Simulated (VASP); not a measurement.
HfTe2, 18 atoms in the cell. The cell holds a wire with vacuum, 18 atoms: a = 19.000 Å, b = 12.800 Å, c = 6.996 Å, α = 90.00°, β = 90.00°, γ = 90.00°. The cell was built by a generator and needn't be a form met in nature.

```yaml
Program: VASP 6.6.1
Task: single point
Functional: PBE
Potentials_or_basis: VASP PAW PBE potentials, release 64 (Hf_pv, Te)
Cutoff: 520 eV
k_mesh: 1 × 1 × 5
Occupations: gaussian, width 0.05 eV
Spin: no spin polarisation
Dipole_correction: no
Further_INCAR_settings: LREAL = Auto; ALGO = Fast; EDIFF = 1e-06; NBANDS = 81
```

Potentials or basis: VASP PAW PBE potentials, release 64 (Hf_pv, Te).

Command:

```bash
$ cat potpaw_PBE.64/Hf_pv/POTCAR potpaw_PBE.64/Te/POTCAR > POTCAR
$ mpirun -np 1 vasp_std > vasp.out
```

Hardware: 1 thread of Intel(R) Xeon(R) Platinum 8259CL CPU @ 2.50GHz (Skylake/Cascade Lake), with other jobs on the host.

**Question.** How long does it take, and how much memory?

**Answer.** Wall time 16 min on 1 thread of Intel(R) Xeon(R) Platinum 8259CL CPU @ 2.50GHz (Skylake/Cascade Lake), with other jobs on the host, peak memory 1.4 GiB. Counts: scf iterations 25, k points 3.
